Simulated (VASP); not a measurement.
## GeSe: single point with PBE

The system is GeSe.

```
Ge Se
1.0
     0.00000    2.84265    2.81089
     2.84265    0.00000    2.81089
     2.84265    2.84265    0.00000
Ge Se
1 1
Direct
  0.00000 0.00000 0.00000
  0.50000 0.50000 0.50000
```

The cell was built by a generator and needn't be a form met in nature.

The cell isn't the ideal one: biaxial_xy strain +1.1%.

```
Program             : VASP 6.6.1
Task                : single point
Functional          : PBE
Potentials or basis : VASP PAW PBE potentials, release 64 (Ge_d, Se)
Cutoff              : 520 eV
k mesh              : 8 × 8 × 8
Occupations         : fermi-dirac, width 0.02 eV
Spin                : no spin polarisation
```

The pressure is -0.1 GPa and the band gap on the k mesh is 0.06 eV, direct.

Stress tensor (GPa, compression positive):
```
-0.61  0.00  0.00
 0.00 -0.61  0.00
 0.00  0.00  1.04
```

Levels at points of the mesh, in eV from the valence-band top:
```
           k point  band 7  band 8  band 9  band 10  band 11  band 12  band 13  band 14
(0.00, 0.00, 0.00)   -5.63   -2.38   -2.24    -2.24     3.86     3.86     4.17     5.97
(0.50, 0.00, 0.00)   -9.42   -2.05   -2.03     0.00     0.06     0.60     0.66     9.29
(0.50, 0.50, 0.00)   -7.41   -6.25   -4.10    -4.10     2.87     5.41     5.41     6.85
(0.50, 0.00, 0.50)   -7.34   -6.23   -4.15    -4.00     2.90     5.31     5.63     6.64
```

Run time: 20 s on 1 thread of Intel(R) Xeon(R) 6975P-C (Granite Rapids) (shared host), peak memory 0.2 GiB.

A k mesh can miss the band edges.
